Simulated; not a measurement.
BiF3-type GdBr3

Computed with an electronic-structure code (plane waves, PAW, 420 eV cutoff): PBE, scalar-relativistic, collinear spin, 10×10×10 k-mesh, Gaussian smearing of 0.05 eV; PAW files: the program's generated set soft_2.

```yaml
crystal:
  lattice:
    - [0.00000, 3.72863, 3.72863]
    - [3.72863, 0.00000, 3.72863]
    - [3.72863, 3.72863, 0.00000]
  atoms:
    - { symbol: Gd, position: [0.00000, 0.00000, 0.00000] }
    - { symbol: Br, position: [0.50000, 0.50000, 0.50000] }
    - { symbol: Br, position: [0.25000, 0.25000, 0.25000] }
    - { symbol: Br, position: [0.75000, 0.75000, 0.75000] }
```

The start was a prototype's sites filled with these elements. The Crystallography Open Database lists the compound in space group C2/m, so this is a trial structure.

Magnetic state: ferromagnetic, site spin moments Gd 6.86; Br 0.06 μB.

Elastic constants come from the stress of slightly strained cells with relaxed atoms, in GPa, Voigt order xx, yy, zz, yz, xz, xy in the Cartesian frame of the vectors above.

```
44.5 48.2 48.2  0.0  0.0  0.0
48.2 44.5 48.2  0.0  0.0  0.0
48.2 48.2 44.5  0.0  0.0  0.0
 0.0  0.0  0.0 13.1  0.0  0.0
 0.0  0.0  0.0  0.0 13.1  0.0
 0.0  0.0  0.0  0.0  0.0 13.1
```

**Question.** Is the crystal mechanically stable, and what are its polycrystalline moduli?

**Answer.** Unstable: the tensor has an eigenvalue of -3.6 GPa, so some strain lowers the energy and averaged moduli mean nothing. This holds for the static lattice at 0 K; thermal motion can hold such a phase at higher temperature.

Run time: 4.3 min on 2 threads of Arm Neoverse V1, on a shared host, peak memory 0.97 GiB.

These numbers lack spin–orbit coupling. Site moments are of spin, integrated over atomic spheres. The moments were started parallel, and the real magnetic order may be another.
